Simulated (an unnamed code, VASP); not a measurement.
## One calculation of AlAu3, two programs

```xyz
4
Lattice="-2.6998 2.6998 2.6998 2.6998 -2.6998 2.6998 2.6998 2.6998 -2.6998" Properties=species:S:1:pos:R:3 pbc="T T T"
Al    0.0000    0.0000    0.0000
Au    0.0000    0.0000    2.6998
Au    0.0000    2.6998    0.0000
Au    2.6998    0.0000    0.0000
```

Alike in both runs: functional PBE; k mesh 6 × 6 × 6; occupations gaussian, width 0.1 eV; no spin polarisation.

The unnamed code relaxed the structure, and its values are those at the end. VASP's run is a single point on that final structure, the one shown.

|  | VASP | unnamed code |
| --- | --- | --- |
| version | VASP 6.6.1 | unnamed code |
| potentials or method | VASP PAW PBE potentials, release 64 (Al, Au) | scalar-relativistic, plane waves, PAW |
| plane-wave cutoff (eV) | 520 | 420 |
| valence electrons in the cell | 36 | 60 |

|  | VASP | unnamed code | unnamed code less VASP |
| --- | --- | --- | --- |
| gap on the k mesh at the Fermi level (eV) | none | none | - |
| pressure (GPa) | -0.1 | 0.1 | +0.17 |

A gap of «none» marks a metal or a gap that the smearing closes. The two sets of potentials don't hold the same shells in valence.

The runs have no spin-orbit coupling, so splittings on Au are missing.

Cost of the runs:

|  | unnamed code | VASP |
| --- | --- | --- |
| wall time | 9.6 s | not given |
| run on | 1 thread | 1 core |
| processor | Arm Neoverse V2 | AMD EPYC 9R45 (Zen 5) |
| launch command | `dft run input.yaml --threads 1 --pin off --max-ram 2048MiB --backend cpu --events-out ev --progress --plain --runs-dir out` | `mpirun -np 1 vasp_std > vasp.out` |

Each run was timed once on a shared host, so it is rough. The unnamed code's time covers its whole relaxation, of 5 steps. The unnamed code was a development build. These times show the scale of the cost.
